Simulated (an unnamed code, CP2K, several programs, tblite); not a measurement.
Energy against volume for Ga2AsP, ordered on the zincblende lattice (P-4m2) with 8 atoms a cell, at fixed shape and fractional coordinates, computed by several methods (PBE and r2SCAN, where shown, with plane waves in the unnamed code); the cell shown is that of r2SCAN. With free coordinates or axes held, a curve is too stiff, and on another method's shape its minimum isn't the method's own volume. It is tetragonal, P-4m2 (No. 115); conventional cell a = 3.932 Å, c = 11.104 Å, 21.46 Å³ an atom. Around P lie 4 Ga at 2.38 Å; around Ga lie 4 P at 2.38 Å; around Ga lie 2 P at 2.38 Å and 2 As at 2.44 Å; around As lie 4 Ga at 2.43–2.44 Å; around Ga lie 4 As at 2.43 Å. Simulation only: spin-unpolarised, and no claim that this is the phase found in nature. Energies count from each curve's lowest point; fits are third-order Birch-Murnaghan.

```
P Ga As
1.0
     3.93209    0.00000    0.00000
     0.00000    3.93209    0.00000
     0.00000    0.00000   11.10391
P Ga As
2 4 2
Direct
  0.50000 0.00000 0.12071
  0.00000 0.50000 0.87929
  0.50000 0.50000 0.00000
  0.00000 0.00000 0.75873
  0.50000 0.50000 0.50000
  0.00000 0.00000 0.24127
  0.50000 0.00000 0.62926
  0.00000 0.50000 0.37074
```

PBE/DZVP (CP2K), on the shape of the cell shown:
```csv
V (Å³/atom),E (meV/atom)
18.885,164.55
20.173,57.53
21.460,6.61
22.748,0.00
24.035,20.06
```
The points scatter about a smooth fit, so no fit is quoted.

PBE/SZV (CP2K), on the shape of the cell shown:
```csv
V (Å³/atom),E (meV/atom)
18.885,255.74
20.173,110.10
21.460,29.46
22.748,0.00
24.035,2.90
```
The points scatter about a smooth fit, so no fit is quoted.

Q: PBE, on the shape of its own relaxed cell, gives
```csv
V (Å³/atom),E (meV/atom)
20.895,19.30
21.562,4.56
22.229,0.00
22.895,4.05
23.562,15.35
```
What equilibrium volume and bulk modulus follow?

A: V₀ = 22.23 Å³ an atom and B₀ = 69 GPa.

GFN1-xTB (tblite), on the shape of the cell shown, as a cluster of 72 atoms at the zone centre:
```tsv
V (Å³/atom)	E (meV/atom)
18.885	255.96
20.173	115.72
21.460	42.55
22.748	12.17
24.035	0.00
```
The lowest point is an end point, so the minimum isn't bracketed.

light PBE (260 eV, its own mesh), on the shape of the cell shown:
```csv
V (Å³/atom),E (meV/atom)
19.743,169.97
20.602,86.22
21.460,23.43
22.319,0.00
23.177,8.65
24.035,15.45
```
The points scatter about a smooth fit, as a low cutoff and a light mesh can make them, so no fit is quoted.

Wall-clock times, where recorded: PBE single point in the unnamed code (11 runs, 8 atoms), 1.2 to 12 s each on 2 threads. They ran on Arm Neoverse V1. Each time covers all that its run computed. The hosts were shared, and the unnamed code was a development build.
